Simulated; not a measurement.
# rocksalt-structured LaAs

Computed with an electronic-structure code (plane waves, PAW, 420 eV cutoff): PBE, scalar-relativistic, no spin polarisation, 6×6×6 k-mesh, Gaussian smearing of 0.05 eV. The datasets are the program's generated set soft_2.

```yaml
crystal:
  lattice:
    - [0.00000, 6.19506, 6.19506]
    - [6.19506, 0.00000, 6.19506]
    - [3.09753, 3.09753, 0.00000]
  atoms:
    - { symbol: La, position: [0.25000, 0.25000, 0.50000] }
    - { symbol: As, position: [0.00000, 0.00000, 0.00000] }
    - { symbol: La, position: [0.25000, 0.75000, 0.50000] }
    - { symbol: As, position: [0.00000, 0.50000, 0.00000] }
    - { symbol: La, position: [0.75000, 0.25000, 0.50000] }
    - { symbol: As, position: [0.50000, 0.00000, 0.00000] }
    - { symbol: La, position: [0.75000, 0.75000, 0.50000] }
    - { symbol: As, position: [0.50000, 0.50000, 0.00000] }
```

The start was a prototype's sites filled with these elements; the Crystallography Open Database holds the compound in this structure.

The cell above (space group Fm-3m at a tolerance of 0.05 Å) comes from a relaxation within its symmetry on a finer mesh. All atoms were then moved at random (spread 0.15 Å) and the cell was relaxed without symmetry.

Problem. Does the structure survive?

Solution. It returns: the energy ends within 0.1 meV/atom of the undisturbed cell and space group Fm-3m is found again (tolerance 0.05 Å). The test covers only distortions that fit this cell.

No spin–orbit coupling, a notable omission for heavy elements. The k-mesh is coarse, so small energy differences aren't converged.

Wall times with 8 atoms in the input, where recorded: PBE single point, 26 s; PBE cell relaxation, 11 min. They ran on 2 threads of Arm Neoverse V1. Launch command: `dft run input.yaml --threads 2 --pin off --max-ram 2662MiB --backend cpu --events-out ev --progress --plain --runs-dir out`. Each time covers all that its run computed. The hosts were shared, and the program was a development build.
